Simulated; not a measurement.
Predict the output of the script below (the Python package of the program (0.2.0)).

`run_prototypes.py`
```python
# -*- coding: utf-8 -*-
'''Li3Zn on common prototypes, each relaxed.'''

import warnings

import dft
import numpy as np


def cu3au(A, B, a):
    return (
        dft.Lattice.cubic(a)
        .space_group(221)
        .atom(A, (0, 0, 0))
        .atom(B, (0, 0.5, 0.5))
    )


def reo3(A, B, a):
    return (
        dft.Lattice.cubic(a)
        .space_group(221)
        .atom(A, (0, 0, 0))
        .atom(B, (0.5, 0, 0))
    )


def fe3al(a_site, b_site, a):
    return (
        dft.Lattice.fcc(a)
        .space_group(225)
        .atom(a_site, (0, 0, 0))
        .atom(b_site, (0.5, 0.5, 0.5))
        .atom(b_site, (0.25, 0.25, 0.25))
        .primitive()
    )


def ground_state(name, crystal):
    calc = (
        crystal.calculation()
        .functional('lda')
        .basis(460)
        .kpoints(spacing=0.16)
        .occupations('cold', width=0.05)
        .stress()
        .band_table()
    )
    calc = calc.relax(force_tolerance=0.01, cell=True)
    return calc.run(threads=1)


def volume_per_atom(outcome):
    return abs(np.linalg.det(outcome.lattice.cell_ang)) / len(outcome.lattice.sites)


def pressure_gpa(outcome):
    return float(np.trace(outcome.report['stress_gpa']) / 3)

# a is a first guess in angstrom
warnings.simplefilter('ignore', dft.DeckWarning)

phases = {}
phases['Cu3Au'] = cu3au('Zn', 'Li', 4.0)
phases['ReO3'] = reo3('Zn', 'Li', 4.36)
phases['Fe3Al'] = fe3al('Zn', 'Li', 6.34)

done = {name: ground_state(name, crystal) for name, crystal in phases.items()}

energy = {name: o.report['energy_sigma0_ev'] / len(o.lattice.sites) for name, o in done.items()}
lowest = min(energy.values())
rows = [(name, len(o.lattice.sites), 1000 * (energy[name] - lowest), volume_per_atom(o), pressure_gpa(o)) for name, o in done.items()]
rows.sort(key=lambda row: row[2])
print('     phase       atoms  dE (meV/atom)  V (A^3/atom)     P (GPa)')
for row in rows:
    print(f'{str(row[0]):>10}  {row[1]:10d}  {row[2]:13.1f}  {row[3]:12.3f}  {row[4]:10.2f}')
```

Running `python run_prototypes.py` prints:
```text
     phase       atoms  dE (meV/atom)  V (A^3/atom)     P (GPa)
     Fe3Al           4            0.0        14.848        0.02
     Cu3Au           4           16.8        15.040        0.01
      ReO3           4          520.9        30.140        0.01
```

Pressure is positive in compression. The cells are built on prototypes, so most aren't the phase found in nature. Rows bear the name of their start, and a relaxation keeps or raises the symmetry. Differences under 10 to 15 meV an atom lie within the error of mesh and functional. Finished in 83 s on 1 thread of Arm Neoverse V1, on a shared host, peak memory 0.5 GiB.
